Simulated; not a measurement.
# Mo/SiC/TaN: conductance against the thickness of the layer, part 2 of 7

Aim: the conductance of Mo/SiC/TaN junctions as the barrier thickens. The lower electrode is Mo bcc(001), the upper one TaN rock salt(001); the barrier is SiC zinc blende(001) (C and C faces). In the first transport cell, after relaxation, the nearest pair of electrode and barrier is Mo–C at 2.40 Å, at a slant, at the lower face and Ta–C at 2.19 Å, at a slant, at the upper one. All share a net of side 3.15 Å, which strains the lower electrode by +0.0 %, the upper one by +0.8 % and the barrier by +1.7 %, against typed lattice constants near PBE's. The first steps treat the bulk electrodes alone.

PBE DFT, plane waves, PAW files (the session's first sound run).

So far: The structure; The strained electrode, 2 atoms, electrode Mo bcc(001).

## 3. Layer spacing of the electrode, 4 atoms, electrode TaN rock salt(001)

System of this step: TaN. It takes space group I4/mmm (No. 139, tetragonal). The conventional cell has a = 3.150 Å, b = 3.150 Å, c = 4.396 Å, α = 90.00°, β = 90.00°, γ = 90.00°. N has 6 Ta at 2.20 to 2.23 Å nearest. Nearest to Ta lie 6 N at 2.20 to 2.23 Å. Farther neighbours and most contacts between anions are not listed.

The electrode is held to the junction's net and relaxed along the normal; its spacing is used for the ideal lead layers.

The input, input.yaml:

```yaml
crystal:
  lattice:
    - [3.15, 0.0, 0.0]
    - [0.0, 3.15, 0.0]
    - [0.0, 0.0, 4.395659095]
  atoms:
    - { symbol: "N", position: [0.0, 0.0, 0.0] }
    - { symbol: Ta, position: [0.5, 0.5, 0.0] }
    - { symbol: "N", position: [0.5, 0.5, 0.5] }
    - { symbol: Ta, position: [0.0, 0.0, 0.5] }
kpoints:
  mp_grid: { grid: [10, 10, 7] }
scf:
  occupations: { method: fermi_dirac, width: 0.1 }
  max_iter: 150
hamiltonian:
  xc: pbe
relax:
  f_tol: 0.01
  max_steps: 40
  cell: { fix: [a, b, angles] }
```

Started as:

```bash
dft run input.yaml --threads 4 --pin off --max-ram 12288MiB --backend cpu --events-out ev --progress --plain --runs-dir out
```

Numbers of over 12 decimals in the logs are rounded to 6 here.

Output:

```text
[...]
Crystal: 4 atoms, lattice volume = 43.616 Å³
Basis set: ecut = 420 eV, 855 PW (Γ), exchange–correlation on 48×48×60 points (8 copies of the dense FFT grid, shifted against one another)
Bands: 22, of which v1, the nominal top of the filled ones, is band 18 counted from 1 (17 counted from 0)
Symmetry: 32 space group operations
[...]
k-points: 84 of 700
[...]
SCF iter   1: F=—  HF=-20635.858868 eV  |F-HF|=—  |Δ(HF+E_count)|=         —  Δρ=1.91e-3  dr2=7.10e-4  ethr=1.77e-3  ⟨swp⟩=5.3  Hψ=17465  notcnv=0
automatic band count: the SCF goes on with 26 bands, as 22 were too few: the levels above may hold too much charge
[...]
SCF iter   2: F=—  HF=-20635.858814 eV  |F-HF|=—  |Δ(HF+E_count)|=   5.39e-5  Δρ=1.10e-3  dr2=2.33e-4  ethr=1.97e-6  ⟨swp⟩=2.4  Hψ=4341  notcnv=0
[...]
SCF iter   6: F=-20635.859240 eV  HF=-20635.859240 eV  |F-HF|=3.35e-10  |Δ(HF+E_count)|=   8.32e-9  Δρ=2.32e-6  dr2=8.82e-10  ethr=3.50e-11  ⟨swp⟩=2.0  Hψ=6497  notcnv=0
SCF 1 converged in 6 iterations: F = -20635.859240 eV  dr2 = 8.82e-10
[...]
relax step   1: F+E_penalty+E_count = -20635.85924028 eV  Δ(F+E_penalty+E_count) = +0.000e0 eV  max|allowed force component| = 2.773e-30 eV/Å  Δτ_max = 0.0000 Å  P = -3.727 GPa  Ω = 43.616 Å³  fix = [a, b, alpha, beta, gamma]  reactions: a -6.732, b -6.732 GPa  (6 SCF iters, dr2 threshold 1.00e-7 eV, accepted)
Crystal: 4 atoms, lattice volume = 43.760 Å³
Bands: 26, of which v1, the nominal top of the filled ones, is band 18 counted from 1 (17 counted from 0)
[...]
SCF iter   6: F=-20635.859718 eV  HF=-20635.859718 eV  |F-HF|=3.64e-12  |Δ(HF+E_count)|=  2.66e-10  Δρ=2.94e-7  dr2=2.77e-11  ethr=2.12e-12  ⟨swp⟩=1.0  Hψ=5604  notcnv=0
SCF 2 converged in 6 iterations: F = -20635.859718 eV  dr2 = 2.77e-11
relax step   2: F+E_penalty+E_count = -20635.85971838 eV  Δ(F+E_penalty+E_count) = -4.781e-4 eV  max|allowed force component| = 4.215e-30 eV/Å  Δτ_max = 0.0000 Å  P = -4.833 GPa  Ω = 43.760 Å³  energy of the carried Pulay correction = -4.460e-4 eV  fix = [a, b, alpha, beta, gamma]  reactions: a -7.141, b -7.141 GPa  (6 SCF iters, dr2 threshold 4.00e-7 eV, accepted)
Crystal: 4 atoms, lattice volume = 43.748 Å³
[...]
SCF iter   6: F=-20635.859766 eV  HF=-20635.859766 eV  |F-HF|=1.46e-11  |Δ(HF+E_count)|=  6.55e-11  Δρ=1.21e-7  dr2=3.68e-12  ethr=1.00e-12  ⟨swp⟩=1.0  Hψ=4708  notcnv=0
SCF 3 converged in 6 iterations: F = -20635.859766 eV  dr2 = 3.68e-12
relax step   3: F+E_penalty+E_count = -20635.85976553 eV  Δ(F+E_penalty+E_count) = -4.715e-5 eV  max|allowed force component| = 2.347e-29 eV/Å  Δτ_max = 0.0000 Å  P = -4.738 GPa  Ω = 43.748 Å³  energy of the carried Pulay correction = -4.074e-4 eV  fix = [a, b, alpha, beta, gamma]  reactions: a -7.106, b -7.106 GPa  (6 SCF iters, dr2 threshold 1.17e-7 eV, accepted)
[...]
SCF iter   9: F=-20635.860204 eV  HF=-20635.860204 eV  |F-HF|=1.46e-11  |Δ(HF+E_count)|=  1.46e-11  Δρ=3.21e-9  dr2=1.90e-15  ethr=1.00e-12  ⟨swp⟩=1.3  Hψ=4750  notcnv=0
SCF 4 converged in 9 iterations: F = -20635.860204 eV  dr2 = 1.90e-15
relax step   4: F+E_penalty+E_count = -20635.86020426 eV  Δ(F+E_penalty+E_count) = -4.387e-4 eV  max|allowed force component| = 3.570e-29 eV/Å  Δτ_max = 0.0000 Å  P = -4.723 GPa  Ω = 43.748 Å³  fix = [a, b, alpha, beta, gamma]  reactions: a -7.096, b -7.096 GPa  stress off target by 2.34e-2 GPa on what of the cell is left free  SCF on the basis re-selected at this cell (its energy is not comparable with the rows above)  (9 SCF iters)
[...]
SCF converged after 9 iterations
Free energy (F): -20635.860204 eV
[...]
Internal energy: -20635.809973 eV  (E = F + TS)
E sigma→0 (E₀):  -20635.835089 eV
Entropy (-TS):   -0.050231 eV (-12.558 meV/atom)
Fermi energy:    21.023310 eV
[...]
--- Stress (GPa, compression-positive) ---
       -7.096357       0.000000       0.000000
        0.000000      -7.096357       0.000000
        0.000000       0.000000       0.023424
  P = ⅓ Tr σ = -4.7231 GPa (-47.231 kbar)
--- Relaxed structure (3 steps of the walk, 3 accepted, 1 SCFs on fresh bases) ---
[...]
cell:  # Å, volume = 43.7478 Å³
    - [3.15, 0.0, 0.0]
    - [0.0, 3.15, 0.0]
    - [0.0, 0.0, 4.408948]
  atoms:
    - { symbol: N, position: [0, 0.0, 0.0] }
    - { symbol: Ta, position: [0.500000, 0.500000, 0.0] }
    - { symbol: N, position: [0.500000, 0.500000, 0.5] }
    - { symbol: Ta, position: [0.0, 0.0, 0.5] }
```

Wall time 3.9 s (4 threads of Arm Neoverse V2, shared host); peak memory 0.39 GiB.

The steps of the relaxation:

```csv
step,energy less that of the first step (eV),largest force component (eV/Å),pressure (GPa),volume (Å³)
1,0.0000,0.0000,-3.73,43.62
2,-0.0005,0.0000,-4.83,43.76
3,-0.0005,0.0000,-4.74,43.75
4*,-0.0010,0.0000,-4.72,43.75
```

Relaxation steps marked * repeat the geometry before them on a plane-wave basis chosen anew for their cell, so energy and pressure can jump there.

The run keeps the 32 symmetry operations that it works with, so distortions that break them were not tested.

```csv
"conventional cell, symmetrised",before,after,change
a (Å),3.150,3.150,+0.0 %
b (Å),3.150,3.150,+0.0 %
c (Å),4.396,4.409,+0.3 %
volume (Å³/atom),10.90,10.94,+0.3 %
```

The relaxed structure:

```cif
data_structure
_symmetry_space_group_name_H-M 'P 1'
_symmetry_Int_Tables_number 1
_cell_length_a 3.1500
_cell_length_b 3.1500
_cell_length_c 4.4089
_cell_angle_alpha 90.000
_cell_angle_beta 90.000
_cell_angle_gamma 90.000
_cell_volume 43.75
loop_
_atom_site_label
_atom_site_type_symbol
_atom_site_fract_x
_atom_site_fract_y
_atom_site_fract_z
_atom_site_occupancy
N1 N 0.00000 0.00000 0.00000 1
Ta2 Ta 0.50000 0.50000 0.00000 1
N3 N 0.50000 0.50000 0.50000 1
Ta4 Ta 0.00000 0.00000 0.50000 1
```

Numbers from this step:

| Property | Result |
| --- | --- |
| free energy | -20635.8602 eV |
| Fermi energy | 21.02 eV |
| pressure | -4.723 GPa |

The cell grew by 0.3 % in volume.

## 4. Relaxation

System of this step: Mo/SiC/TaN. The cell holds 21 atoms: 4 Mo, 5 C, 4 Si, 4 N and 4 Ta. Cell: a = 3.150 Å, b = 3.150 Å, c = 39.028 Å, α = 90.0°, β = 90.0°, γ = 90.0°. Vacuum lies along c.

The starting distances are typed guesses, too rough for a quantity that is exponential in distance. A short slab in vacuum serves: only the barrier and the layers next to it are taken over, and later cells can add or drop layers in the barrier's middle. The dipole correction removes the field that unlike faces would set up across the vacuum.

The input, input.yaml:

```yaml
crystal:
  lattice:
    - [3.15, 0.0, 0.0]
    - [0.0, 3.15, 0.0]
    - [0.0, 0.0, 39.0281545497]
  atoms:
    - { symbol: Mo, position: [0.5, 0.5, 0.2049802275] }
    - { symbol: Mo, position: [0.0, 0.0, 0.2453357098] }
    - { symbol: Mo, position: [0.5, 0.5, 0.2856911921] }
    - { symbol: Mo, position: [0.0, 0.0, 0.3260466744] }
    - { symbol: C, position: [0.5, 0.5, 0.3542314557] }
    - { symbol: Si, position: [0.5, 0.0, 0.3819528478] }
    - { symbol: C, position: [0.0, 0.0, 0.4096742398] }
    - { symbol: Si, position: [0.0, 0.5, 0.4373956319] }
    - { symbol: C, position: [0.5, 0.5, 0.465117024] }
    - { symbol: Si, position: [0.5, 0.0, 0.492838416] }
    - { symbol: C, position: [0.0, 0.0, 0.5205598081] }
    - { symbol: Si, position: [0.0, 0.5, 0.5482812002] }
    - { symbol: C, position: [0.5, 0.5, 0.5760025922] }
    - { symbol: "N", position: [0.0, 0.5, 0.6260779222] }
    - { symbol: Ta, position: [0.5, 0.0, 0.6260779222] }
    - { symbol: "N", position: [0.5, 0.0, 0.6823918723] }
    - { symbol: Ta, position: [0.0, 0.5, 0.6823918723] }
    - { symbol: "N", position: [0.0, 0.5, 0.7387058224] }
    - { symbol: Ta, position: [0.5, 0.0, 0.7387058224] }
    - { symbol: "N", position: [0.5, 0.0, 0.7950197725] }
    - { symbol: Ta, position: [0.0, 0.5, 0.7950197725] }
kpoints:
  mp_grid: { grid: [8, 8, 1] }
scf:
  occupations: { method: fermi_dirac, width: 0.1 }
  max_iter: 150
hamiltonian:
  xc: pbe
efield:
  axis: 3
  dipole_correction: true
relax:
  f_tol: 0.04
  max_steps: 60
output:
  forces: true
```

Output:

```text
[...]
Crystal: 21 atoms, lattice volume = 387.257 Å³
Basis set: ecut = 420 eV, 7659 PW (Γ), exchange–correlation on 48×48×540 points (8 copies of the dense FFT grid, shifted against one another)
Bands: 103, of which v1, the nominal top of the filled ones, is band 82 counted from 1 (81 counted from 0)
Symmetry: 4 space group operations
[...]
k-points: 25 of 64
[...]
SCF iter   1: F=—  HF=-64888.757609 eV  |F-HF|=—  |Δ(HF+E_count)|=         —  Δρ=1.52e-2  dr2=9.65e1  ethr=1.77e-3  p=-0.022 e·Å  D=-1.01e-2 V/Å  ΔV_dip=0.39 eV  dr2_dipole=1.19e2  V_vac-E_F(+/−)=4.12/3.73 eV  ⟨swp⟩=8.3  Hψ=13077  notcnv=0
efield: sawtooth ramp at fractional position 0.9500 (placed from the atoms, in the widest stretch of the axis that holds none; the zero of the levels goes with the place), width 0.1000; the density the first Hamiltonian is built on has a dipole p = -0.022 e·Å; the dipole correction subtracts the counter field D = -1.01e-2 V/Å, which shifts the + side's vacuum level by +0.39 eV against the − side's; the planar-averaged density in the ramp window peaks in size at 1.2e-4 e/Å³
[...]
SCF iter   2: F=—  HF=-64888.172378 eV  |F-HF|=—  |Δ(HF+E_count)|=   5.85e-1  Δρ=8.01e-3  dr2=9.90e0  ethr=1.77e-3  p=0.052 e·Å  D=2.45e-2 V/Å  ΔV_dip=-0.96 eV  dr2_dipole=1.22e1  V_vac-E_F(+/−)=2.94/3.90 eV  ⟨swp⟩=3.2  Hψ=3845  notcnv=0  defer=12
[...]
SCF iter   7: F=-64888.077307 eV  HF=-64888.077355 eV  |F-HF|=4.83e-5  |Δ(HF+E_count)|=   7.25e-6  Δρ=3.23e-5  dr2=2.66e-5  ethr=2.44e-8  p=0.024 e·Å  D=1.12e-2 V/Å  ΔV_dip=-0.44 eV  dr2_dipole=2.61e-5  V_vac-E_F(+/−)=3.44/3.88 eV  ⟨swp⟩=4.3  Hψ=10599  notcnv=0
WARN: efield: at this solve's end the planar-averaged density reaches 2.38e-5 e/Å³ inside the ramp window [0.9244, 0.0756] (bound 1e-5 e/Å³); the window's nearer edge stands 5.05 Å from this solve's nearest atom along the axis. Its work functions, free energy, forces, stress, dipole, levels and responses can be off, and this figure does not tell by how much. A short vacuum, a low `basis.ecutwfc` or `basis.ecutrho_ratio` and negative occupations (`scf.occupations.method`) can put density there. See the manual's quickstart, § The vacuum guard
SCF 1 converged in 7 iterations: F = -64888.077307 eV  dr2 = 2.66e-5
[...]
relax step   1: F+E_penalty+E_count = -64888.07730684 eV  Δ(F+E_penalty+E_count) = +0.000e0 eV  max|allowed force component| = 3.933e0 eV/Å  Δτ_max = 0.0000 Å  (7 SCF iters, dr2 threshold 4.00e-5 eV, accepted)
[...]
SCF iter   1: F=—  HF=-64889.808479 eV  |F-HF|=—  |Δ(HF+E_count)|=         —  Δρ=1.40e-2  dr2=1.57e0  ethr=9.15e-4  p=0.024 e·Å  D=1.12e-2 V/Å  ΔV_dip=-0.44 eV  dr2_dipole=3.60e-1  V_vac-E_F(+/−)=3.45/3.89 eV  ⟨swp⟩=1.5  Hψ=9657  notcnv=0  defer=4
efield: sawtooth ramp at fractional position 0.9500 (handed on by an earlier solve), width 0.1000; the density the first Hamiltonian is built on has a dipole p = 0.024 e·Å; the dipole correction subtracts the counter field D = 1.12e-2 V/Å, which shifts the + side's vacuum level by -0.44 eV against the − side's; the planar-averaged density in the ramp window peaks in size at 2.1e-5 e/Å³
[...]
SCF iter   2: F=—  HF=-64889.750038 eV  |F-HF|=—  |Δ(HF+E_count)|=   5.84e-2  Δρ=1.01e-2  dr2=1.40e0  ethr=9.15e-4  p=0.042 e·Å  D=1.95e-2 V/Å  ΔV_dip=-0.76 eV  dr2_dipole=1.87e-2  V_vac-E_F(+/−)=3.06/3.82 eV  ⟨swp⟩=3.4  Hψ=4712  notcnv=0  defer=4
[...]
SCF iter   6: F=-64889.637243 eV  HF=-64889.637281 eV  |F-HF|=3.77e-5  |Δ(HF+E_count)|=   5.73e-5  Δρ=8.05e-5  dr2=6.38e-5  ethr=6.10e-8  p=0.044 e·Å  D=2.07e-2 V/Å  ΔV_dip=-0.81 eV  dr2_dipole=7.16e-7  V_vac-E_F(+/−)=3.04/3.85 eV  ⟨swp⟩=4.0  Hψ=10989  notcnv=0
[...]
SCF 2 converged in 6 iterations: F = -64889.637243 eV  dr2 = 6.38e-5
[...]
relax step   2: F+E_penalty+E_count = -64889.63724341 eV  Δ(F+E_penalty+E_count) = -1.560e0 eV  max|allowed force component| = 3.122e0 eV/Å  Δτ_max = 0.1949 Å  (6 SCF iters, dr2 threshold 1.00e-4 eV, accepted)
[...]
SCF iter   6: F=-64890.191755 eV  HF=-64890.191790 eV  |F-HF|=3.40e-5  |Δ(HF+E_count)|=   1.50e-5  Δρ=4.46e-5  dr2=2.78e-5  ethr=6.10e-8  p=0.049 e·Å  D=2.28e-2 V/Å  ΔV_dip=-0.89 eV  dr2_dipole=1.05e-5  V_vac-E_F(+/−)=2.96/3.85 eV  ⟨swp⟩=3.6  Hψ=9971  notcnv=0
[...]
SCF 3 converged in 6 iterations: F = -64890.191755 eV  dr2 = 2.78e-5
relax step   3: F+E_penalty+E_count = -64890.19175548 eV  Δ(F+E_penalty+E_count) = -5.545e-1 eV  max|allowed force component| = 6.811e-1 eV/Å  Δτ_max = 0.1950 Å  (6 SCF iters, dr2 threshold 1.00e-4 eV, accepted)
[...]
relax step   4: F+E_penalty+E_count = -64890.24302119 eV  Δ(F+E_penalty+E_count) = -5.127e-2 eV  max|allowed force component| = 2.724e-1 eV/Å  Δτ_max = 0.1219 Å  (7 SCF iters, dr2 threshold 2.90e-5 eV, accepted)
[...]
relax step   5: F+E_penalty+E_count = -64890.25670565 eV  Δ(F+E_penalty+E_count) = -1.368e-2 eV  max|allowed force component| = 6.636e-2 eV/Å  Δτ_max = 0.0292 Å  (6 SCF iters, dr2 threshold 4.64e-6 eV, accepted)
SCF iter   1: F=—  HF=-64890.258616 eV  |F-HF|=—  |Δ(HF+E_count)|=         —  Δρ=1.11e-3  dr2=1.97e-2  ethr=2.73e-4  p=0.046 e·Å  D=2.13e-2 V/Å  ΔV_dip=-0.83 eV  dr2_dipole=1.07e-5  V_vac-E_F(+/−)=3.03/3.87 eV  ⟨swp⟩=2.0  Hψ=3728  notcnv=0  defer=9
[...]
SCF iter   8: F=-64890.257955 eV  HF=-64890.257955 eV  |F-HF|=5.52e-9  |Δ(HF+E_count)|=   8.58e-9  Δρ=7.19e-7  dr2=5.47e-9  ethr=6.10e-11  p=0.046 e·Å  D=2.16e-2 V/Å  ΔV_dip=-0.84 eV  dr2_dipole=1.73e-9  V_vac-E_F(+/−)=3.02/3.87 eV  ⟨swp⟩=4.0  Hψ=7367  notcnv=0
SCF 6 converged in 8 iterations: F = -64890.257955 eV  dr2 = 5.47e-9
relax step   6: F+E_penalty+E_count = -64890.25795472 eV  Δ(F+E_penalty+E_count) = -1.249e-3 eV  max|allowed force component| = 1.339e-2 eV/Å  Δτ_max = 0.0112 Å  (8 SCF iters, accepted)
SCF converged after 8 iterations
Free energy (F): -64890.257955 eV
[...]
Internal energy: -64889.974744 eV  (E = F + TS)
E sigma→0 (E₀):  -64890.116349 eV
Entropy (-TS):   -0.283210 eV (-13.486 meV/atom)
Fermi energy:    9.221939 eV
Dipole field:    D = 0.021650 V/Å  (p = 0.046334 e·Å, saw-weighted, corrected)
Work function:   Φ+ = 3.0222 eV   Φ− = 3.8671 eV
Levels:          The Fermi level and band energies are counted from a zero that moves with the ramp; work functions are not
[...]
--- Forces (eV/Å), atoms counted from 1 ---
  atom   1  Mo     0.00000000     0.00000000    -0.00206955
  atom   2  Mo     0.00000000     0.00000000    -0.00036524
  atom   3  Mo     0.00000000     0.00000000     0.00095704
  atom   4  Mo     0.00000000     0.00000000    -0.00720722
  atom   5  C      0.00000000     0.00000000    -0.00266081
  atom   6  Si     0.00000000     0.00000000     0.00558854
  atom   7  C      0.00000000     0.00000000    -0.00137896
  atom   8  Si     0.00000000     0.00000000    -0.00295931
  atom   9  C      0.00000000     0.00000000     0.00830799
  atom  10  Si     0.00000000     0.00000000    -0.00653703
  atom  11  C      0.00000000     0.00000000    -0.00076143
  atom  12  Si     0.00000000     0.00000000     0.01338722
  atom  13  C      0.00000000     0.00000000    -0.00850795
  atom  14  N      0.00000000     0.00000000    -0.01141546
  atom  15  Ta     0.00000000     0.00000000     0.00968304
  atom  16  N      0.00000000     0.00000000    -0.00539168
  atom  17  Ta     0.00000000     0.00000000     0.00960669
  atom  18  N      0.00000000     0.00000000     0.00256106
  atom  19  Ta     0.00000000     0.00000000     0.00394473
  atom  20  N      0.00000000     0.00000000     0.00588648
  atom  21  Ta     0.00000000     0.00000000    -0.01068094
  max |Σ_I F_I| component: 1.28e-5 eV/Å
--- Relaxed structure (6 steps of the walk, 6 accepted, 0 SCFs on fresh bases) ---
  F+E_penalty+E_count = -64890.25795472 eV   max|allowed force component| = 1.339e-2 eV/Å
  atoms:
    - { symbol: Mo, position: [0.500000, 0.500000, 0.211126] }
    - { symbol: Mo, position: [0.0, 0.0, 0.246231] }
    - { symbol: Mo, position: [0.500000, 0.500000, 0.287333] }
    - { symbol: Mo, position: [0.0, 0.0, 0.327527] }
    - { symbol: C, position: [0.500000, 0.500000, 0.350558] }
    - { symbol: Si, position: [0.500000, 0.0, 0.382280] }
    - { symbol: C, position: [0.0, 0.0, 0.410286] }
    - { symbol: Si, position: [0.0, 0.500000, 0.438568] }
    - { symbol: C, position: [0.500000, 0.500000, 0.465496] }
    - { symbol: Si, position: [0.500000, 0.0, 0.493833] }
    - { symbol: C, position: [0.0, 0.0, 0.520869] }
    - { symbol: Si, position: [0.0, 0.500000, 0.549407] }
    - { symbol: C, position: [0.500000, 0.500000, 0.575791] }
    - { symbol: N, position: [0.0, 0.500000, 0.629726] }
    - { symbol: Ta, position: [0.500000, 0.0, 0.614724] }
    - { symbol: N, position: [0.500000, 0.0, 0.679520] }
    - { symbol: Ta, position: [0.0, 0.500000, 0.682221] }
    - { symbol: N, position: [0.0, 0.500000, 0.738980] }
    - { symbol: Ta, position: [0.500000, 0.0, 0.738272] }
    - { symbol: N, position: [0.500000, 0.0, 0.799046] }
    - { symbol: Ta, position: [0.0, 0.500000, 0.790704] }
```

Elapsed: 2 min, on 4 threads; peak memory 1.5 GiB.

Step by step:

```csv
step,energy less that of the first step (eV),largest force component (eV/Å)
1,0.0000,3.9325
2,-1.5599,3.1223
3,-2.1144,0.6811
4,-2.1657,0.2724
5,-2.1794,0.0664
6,-2.1806,0.0134
```

The run keeps the 4 symmetry operations that it works with, so distortions that break them were not tested.

The atoms that moved most (Å):

```csv
atom,dx,dy,dz,length
Ta15,0.000,0.000,-0.443,0.443
Mo1,0.000,0.000,0.240,0.240
Ta21,0.000,0.000,-0.168,0.168
N20,0.000,0.000,0.157,0.157
C5,0.000,0.000,-0.143,0.143
N14,0.000,0.000,0.142,0.142
N16,0.000,0.000,-0.112,0.112
Mo3,0.000,0.000,0.064,0.064
```

Numbers from this step:

```
free energy  : -64890.2580 eV
Fermi energy : 9.222 eV
```

The largest force component on a free atom ends at 0.013 eV/Å. At one or more of this run's solves the program warned of density in the dipole ramp over its bound, where dipole, forces and levels can be off.

(Continued in part 3 of 7.)

[Logs are printed without paths, hosts, clocks, repeated set-up lines and the standing remarks that a program may print on its own settings, such as how far it seeks lower states.]

[Hosts, paths, dates, database ids (printed as entryN), source tags and the programs' standing remarks are cut or masked in the printed files.]
